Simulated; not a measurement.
WSi2P4 (MoSi2N4-type monolayer), relaxed with r2SCAN. The sheet's in-plane cell has a = 3.469 Å, b = 3.469 Å (γ = 120.0°), and its outermost atoms lie 9.28 Å apart along the normal. Around W lie 6 P at 2.45 Å; around P lie 1 Si at 2.23 Å and 3 W at 2.45 Å; around Si lie 4 P at 2.23–2.24 Å; around P lie 3 Si at 2.24 Å.

```
W P Si
1.0
     3.46850    0.00000    0.00000
    -1.73425    3.00381    0.00000
     0.00000    0.00000   42.53667
W P Si
1 4 2
Direct
  0.00000 0.00000 0.30562
  0.33333 0.66667 0.33879
  0.33333 0.66667 0.27245
  0.66667 0.33333 0.41473
  0.66667 0.33333 0.19650
  0.33333 0.66667 0.39122
  0.33333 0.66667 0.22002
```
Periodic in the plane only; c spans the vacuum.

3 runs of the program on this cell differ in the functional (and in the settings that go with it). Levels are in eV from each run's valence top; v1 is the last filled band, c1 the first empty one.

Run A, mean stress +1.9 N/m (compression positive):
```tsv
point	v4	v3	v2	v1	c1	c2
Γ	-1.32	-1.24	-1.24	-0.35	2.53	2.53
M	-2.57	-1.42	-1.21	-1.12	1.13	1.21
K	-2.35	-2.03	-1.96	0.00	0.50	1.56
```

Run B, mean stress -1.7 N/m (compression positive):
```tsv
point	v4	v3	v2	v1	c1	c2
Γ	-1.67	-1.58	-1.58	-0.55	3.76	3.76
M	-3.07	-1.83	-1.51	-1.50	2.25	2.34
K	-2.89	-2.50	-2.42	0.00	1.36	2.75
```

Run C, mean stress -1.5 N/m (compression positive):
```tsv
point	v4	v3	v2	v1	c1	c2
Γ	-1.61	-1.52	-1.52	-0.50	3.12	3.12
M	-2.97	-1.76	-1.44	-1.43	1.61	1.71
K	-2.80	-2.42	-2.34	0.00	0.79	2.12
```

Task: Match the runs to PBE, HSE06, PBE0.

Result: A is PBE, B is PBE0, C is HSE06. In order of the gap: PBE 0.50, HSE06 0.79, PBE0 1.36 eV.

These are computed values for a spin-unpolarised cell that may be hypothetical; none is a measurement.

No spin-orbit coupling is included; it can move band edges with weight on the heavy atoms by tenths of an eV.

The stress of a hybrid is loosely converged in these runs.

The meshes of the hybrids are coarse, so their gaps aren't converged to the digits shown.

Wall-clock times with 7 atoms in the input: PBE band structure, 4.2 s; PBE relaxation, 17 s; r2SCAN relaxation, 26 s; HSE06 single point, 84 s; PBE0 single point, 84 s. They ran on 4 threads of AMD EPYC 9R45 (Zen 5). Launch command: `dft run input.yaml --threads 4 --pin off --max-ram 5529MiB --backend cpu --events-out ev --progress --plain --runs-dir out`. This isn't a like-for-like benchmark. The hosts were shared, and the program was a development build.
